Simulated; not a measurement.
Computed with DFT PBE, scalar-relativistic, plane waves, PAW. Settings: cutoff 420 eV, Γ-centred meshes spaced at most about 0.3 Å⁻¹ (2π included), Gaussian smearing. No spin polarisation in the final relaxations.

All energies are static (0 K, no zero-point motion).

Compare these two cells of Sn3SeS2, each relaxed at this level.

A.

```yaml
crystal:
  lattice:
    - [6.31107, 0.00000, 0.00000]
    - [0.00000, 4.17632, 0.00000]
    - [-2.21451, 0.00000, 11.85568]
  atoms:
    - { symbol: Sn, position: [0.44476, 0.25000, 0.71193] }
    - { symbol: Sn, position: [0.13034, 0.25000, 0.38347] }
    - { symbol: Sn, position: [0.78100, 0.25000, 0.03540] }
    - { symbol: Sn, position: [0.86966, 0.75000, 0.61653] }
    - { symbol: Sn, position: [0.55524, 0.75000, 0.28807] }
    - { symbol: Sn, position: [0.21900, 0.75000, 0.96460] }
    - { symbol: Se, position: [0.06129, 0.25000, 0.78675] }
    - { symbol: Se, position: [0.93871, 0.75000, 0.21325] }
    - { symbol: S, position: [0.75650, 0.25000, 0.44532] }
    - { symbol: S, position: [0.42723, 0.25000, 0.11728] }
    - { symbol: S, position: [0.24350, 0.75000, 0.55468] }
    - { symbol: S, position: [0.57277, 0.75000, 0.88272] }
```

B.

```yaml
crystal:
  lattice:
    - [6.25700, 0.00000, 0.00000]
    - [0.00000, 4.38958, 0.00000]
    - [-2.19834, 0.00000, 11.68015]
  atoms:
    - { symbol: Sn, position: [0.45455, 0.19100, 0.70931] }
    - { symbol: Sn, position: [0.13218, 0.21173, 0.38145] }
    - { symbol: Sn, position: [0.78466, 0.21366, 0.03554] }
    - { symbol: Sn, position: [0.86782, 0.71173, 0.61855] }
    - { symbol: Sn, position: [0.54545, 0.69100, 0.29069] }
    - { symbol: Sn, position: [0.21534, 0.71366, 0.96446] }
    - { symbol: Se, position: [0.06968, 0.28994, 0.78536] }
    - { symbol: Se, position: [0.93032, 0.78994, 0.21464] }
    - { symbol: S, position: [0.75898, 0.29682, 0.44748] }
    - { symbol: S, position: [0.42504, 0.29710, 0.11584] }
    - { symbol: S, position: [0.24102, 0.79682, 0.55252] }
    - { symbol: S, position: [0.57496, 0.79710, 0.88416] }
```

**Question.** Which form is favoured at zero pressure, and by what margin per atom?

**Answer.** B is lower, by 9 meV/atom. A has space group P2_1/m (No. 11), 26.0 Å³/atom and a gap of 0.44 eV on its mesh; B has space group P2_1 (No. 4), 26.7 Å³/atom and a gap of 0.83 eV. Counting S or Se atoms around Sn (for each partner element, those within 1.25 times its shortest distance or 1.15 times the sum of covalent radii, where it is the nearest in units of that sum or under 1.3; a plus sign parts groups by distance over the sum of covalent radii; a slash parts the counts of unlike sites), A has Sn 1+4/5/5+1 and B has Sn 3+2. Both come from invented guesses.

Weakly bound directions are ill-defined at this level, which has no dispersion term (P2_1/m, P2_1), and this can change margins and order among such cells. Kohn–Sham gaps at this level usually fall short of measured ones. Cells relaxed within their symmetry can be saddle points. The P2_1 cell of Sn3SeS2 came from shaking the P2_1/m one.

Of two of the runs behind this (PBE cell relaxation; inputs of 12 atoms), the shorter needed 2.5 min of wall time and the longer 5.3 min, on 4 threads of Intel Xeon at 2.5 GHz (Skylake/Cascade Lake). Launch command: `dft run input.yaml --threads 4 --pin off --max-ram 8192MiB --backend cpu --events-out ev --progress --plain --runs-dir out`. The hosts were shared, and the program was a development build.
